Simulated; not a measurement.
Method: DFT PBE, scalar-relativistic, plane waves, PAW. All cells share a 420 eV cutoff and Γ-centred k meshes spaced about 0.3 Å⁻¹ or finer (0.25 for metals, 2π included). No spin polarisation in the final relaxations.

Temperature and zero-point effects are left out. All come from trial cells, and lower structures may exist.

**Question.** These unrelaxed guesses for Mg5Te3 are each relaxed within their symmetry. Order them by the energy at which they end, lowest first.
A.

```cif
data_structure
_symmetry_space_group_name_H-M 'P4/mmm'
_symmetry_Int_Tables_number 123
_cell_length_a 3.5663
_cell_length_b 3.5663
_cell_length_c 14.1222
_cell_angle_alpha 90.000
_cell_angle_beta 90.000
_cell_angle_gamma 90.000
_cell_volume 179.62
loop_
_atom_site_label
_atom_site_type_symbol
_atom_site_symmetry_multiplicity
_atom_site_Wyckoff_symbol
_atom_site_fract_x
_atom_site_fract_y
_atom_site_fract_z
_atom_site_occupancy
Mg1 Mg 2 g 0.00000 0.00000 0.87323 1
Mg2 Mg 2 g 0.00000 0.00000 0.37484 1
Mg3 Mg 1 c 0.50000 0.50000 0.00000 1
Te1 Te 2 h 0.50000 0.50000 0.24994 1
Te2 Te 1 d 0.50000 0.50000 0.50000 1
```

B.

```cif
data_structure
_symmetry_space_group_name_H-M 'I4/mcm'
_symmetry_Int_Tables_number 140
_cell_length_a 7.2400
_cell_length_b 7.2400
_cell_length_c 13.7500
_cell_angle_alpha 90.000
_cell_angle_beta 90.000
_cell_angle_gamma 90.000
_cell_volume 720.74
loop_
_atom_site_label
_atom_site_type_symbol
_atom_site_symmetry_multiplicity
_atom_site_Wyckoff_symbol
_atom_site_fract_x
_atom_site_fract_y
_atom_site_fract_z
_atom_site_occupancy
Mg1 Mg 4 c 0.00000 0.00000 0.00000 1
Mg2 Mg 16 l 0.33000 0.17000 0.15000 1
Te1 Te 8 h 0.13500 0.36500 0.00000 1
Te2 Te 4 a 0.50000 0.50000 0.25000 1
```

C.

```cif
data_structure
_symmetry_space_group_name_H-M 'P-3m1'
_symmetry_Int_Tables_number 164
_cell_length_a 4.2000
_cell_length_b 4.2000
_cell_length_c 12.2000
_cell_angle_alpha 90.000
_cell_angle_beta 90.000
_cell_angle_gamma 120.000
_cell_volume 186.38
loop_
_atom_site_label
_atom_site_type_symbol
_atom_site_symmetry_multiplicity
_atom_site_Wyckoff_symbol
_atom_site_fract_x
_atom_site_fract_y
_atom_site_fract_z
_atom_site_occupancy
Mg1 Mg 2 d 0.66667 0.33333 0.61500 1
Mg2 Mg 1 b 0.00000 0.00000 0.50000 1
Mg3 Mg 2 d 0.33333 0.66667 0.13500 1
Te1 Te 2 d 0.33333 0.66667 0.73500 1
Te2 Te 1 a 0.00000 0.00000 0.00000 1
```

D.

```cif
data_structure
_symmetry_space_group_name_H-M 'Pmmm'
_symmetry_Int_Tables_number 47
_cell_length_a 4.5250
_cell_length_b 4.6560
_cell_length_c 9.3763
_cell_angle_alpha 90.000
_cell_angle_beta 90.000
_cell_angle_gamma 90.000
_cell_volume 197.55
loop_
_atom_site_label
_atom_site_type_symbol
_atom_site_symmetry_multiplicity
_atom_site_Wyckoff_symbol
_atom_site_fract_x
_atom_site_fract_y
_atom_site_fract_z
_atom_site_occupancy
Mg1 Mg 1 c 0.00000 0.00000 0.50000 1
Mg2 Mg 1 a 0.00000 0.00000 0.00000 1
Mg3 Mg 1 f 0.50000 0.50000 0.00000 1
Mg4 Mg 2 s 0.50000 0.00000 0.74223 1
Te1 Te 2 r 0.00000 0.50000 0.76507 1
Te2 Te 1 h 0.50000 0.50000 0.50000 1
```

**Answer.** C (ends in P-3m1, 0 meV/atom), B (ends in I4/mcm, 21 meV/atom), D (ends in Pmmm, 103 meV/atom), A (ends in P4/mmm, 136 meV/atom).

Spin–orbit coupling, which can matter for Te, is left out. The P-3m1 cell has imaginary phonons, to 53i cm⁻¹ on its k mesh, which in a cell without a gap can be an artefact. Without a clear test, and held by symmetry: I4/mcm, Pmmm and P4/mmm. Some types were kept out of the candidates beforehand, so the set may lack a known form.

Time and hardware: 8 of the runs behind this (PBE cell relaxation; inputs of 8 to 16 atoms) took 31 s to 3 min of wall time each (median 70 s), on one thread of Intel Xeon 6975P-C (Granite Rapids). Launch command: `dft run input.yaml --threads 1 --pin off --max-ram 2560MiB --backend cpu --events-out ev --progress --plain --runs-dir out`. The hosts were shared with other jobs. The program was a development build.
